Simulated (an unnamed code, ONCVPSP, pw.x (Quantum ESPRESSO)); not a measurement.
gallium (fcc): variants of one ONCV potential in the solid

- Element: gallium (Ga)
- Generator: ONCVPSP 4.0.1.1 (patched build)
- Type: optimised norm-conserving Vanderbilt (ONCV)
- Functional: PBEsol
- Relativity: scalar-relativistic
- Frozen core: [Ar] 3d10
- Valence charge: 3
- Reference configuration: 4s1.5 4p1.5
- Partial waves: 4s: rc 1.95 bohr, ncon 3, nbas 7, qcut 3.9 1/bohr, 2 projectors, debl 3.4 Ha; 4p: rc 2.00 bohr, ncon 4, nbas 8, qcut 3.7 1/bohr, 2 projectors, debl 1.7 Ha; d scattering state at 0.13 Ha: rc 1.85 bohr, ncon 3, nbas 7, qcut 4.9 1/bohr, 2 projectors, debl 2 Ha
- Local potential: polynomial inside 1.80 bohr (lpopt 5, dvloc0 1 Ha)
- Core correction: Teter function, fcfact 4.5, rcfact 1.1

Crystal test: fcc Ga in pw.x 7.5, no spin, 14³ k-points, Fermi–Dirac smearing 0.01 Ry, cutoffs set for each file from its atomic test. The reference is all-electron LAPW (unnamed code) with the same functional, mesh and smearing; V0 and B0 come from Birch–Murnaghan fits to the pressures at five volumes. Errors are pseudo minus all-electron; Δ is the rms difference of the E(V) curves that follow from these fits, minima aligned, over ±6 % about the mean V0. Mesh and smearing are coarse, so the numbers serve the comparison and aren't converged zero-temperature values; the lattice is a test structure that the element need not adopt.

All-electron: a0 = 4.140 Å (V0 = 17.74 Å³/atom), B0 = 60.2 GPa.

Base: The generator flags a localised state at positive energy (d at 9 eV).

2 further variants are left out: they gave no file fit for a test, a broken result, the same result as the base, or pressures whose basis-set error rivals the error shown.

| change | cutoffs (Ry) | pw.x | a0 (Å) | a0 error (%) | B0 error (%) | Δ (meV/atom) | mean pressure error (GPa) |
| --- | --- | --- | --- | --- | --- | --- | --- |
| base | 50/200 | converged | 4.142 | +0.05 | -1.9 | 0.4 | +0.08 |
| core correction Teter function, fcfact 4.5, rcfact 1 | 50/200 | converged | 4.149 | +0.23 | -3.0 | 1.6 | +0.40 |
| local potential polynomial inside 1.18 bohr (lpopt 5, dvloc0 1 Ha) | 50/200 | converged; bound ghost | 4.104 | -0.88 | +0.1 | 6.2 | -1.53 |

Q: Give the row for: d: nproj 3.

A: pw.x: failed after 2 of 5 volumes (cdiaghg: S matrix not positive definite).

Time and hardware: 4 of the runs behind this (ONCVPSP) needed 5.3 to 5.9 s of wall time each, on one thread of Arm Neoverse N1. Launch command: `oncvpsp.x < Ga.dat > Ga.out`. The machines were shared with other jobs.
